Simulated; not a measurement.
KCaCl3 built on the cubic perovskite prototype, relaxed with r2SCAN in a plane-wave code: space group Pm-3m (No. 221), cubic; a = 5.349 Å in the conventional setting, 30.61 Å³ an atom. Around K lie 12 Cl at 3.78 Å; around Ca lie 6 Cl at 2.67 Å; around Cl lie 2 Ca at 2.67 Å and 4 K at 3.78 Å. The cell was then strained (x, y and z are the cube axes), with the atoms relaxed again; stress is positive in compression. Note: simulated data, non-magnetic, for a generated structure that need not be the stable one.

- Isotropic -1.5 % on every length: the pressure changes by +1.36 GPa, and the HSE06 gap (R → Γ) goes from 6.092 to 6.199 eV.
- Epitaxial strain of -1.5 % in the (001) plane: the free normal strain is +0.47 % and the in-plane stress changes by +1.14 GPa.

**Question.** What bulk modulus does the isotropic step give?

**Answer.** Δ ln V = 3 ln(0.9850) = -0.0453, so B ≈ −ΔP/Δ ln V = 30 GPa.

**Question.** Give the volume deformation potential of that gap and its pressure coefficient.

**Answer.** a_V = ΔE_g/Δ ln V = (+0.107)/(-0.0453) = -2.36 eV; dE_g/dP = −a_V/B = +79 meV/GPa, with HSE06's gap and r2SCAN's modulus.

**Question.** What do the film's normal strain and stress say about the elastic constants?

**Answer.** ε⊥/ε∥ = (+0.0047)/(-0.0150) = -0.31, which linear elasticity sets to −2C₁₂/C₁₁. The biaxial modulus is M = −Δσ/ε∥ = 76 GPa.

**Question.** How much elastic energy does the film store, with 30.61 Å³ an atom?

**Answer.** u = M ε∥² = −Δσ ε∥ = -1.14 × (-0.0150) = 0.0171 GPa, and 1 GPa Å³ is 6.2415 meV: 3.27 meV an atom. The total energies of the two runs differ by 3.20 meV an atom.

The meshes of the hybrids are coarse, so their gaps aren't converged to the digits shown.

Wall-clock times with 5 atoms in the input: r2SCAN single point (3 runs), 4.1 to 7.3 s each; HSE06 single point (2 runs), 42 to 46 s each. They ran on 4 threads of Arm Neoverse V1. Launch command: `dft run input.yaml --threads 4 --pin off --max-ram 4608MiB --backend cpu --events-out ev --progress --plain --runs-dir out`. This isn't a like-for-like benchmark. The hosts were shared, so the times are rough. The program was a development build.
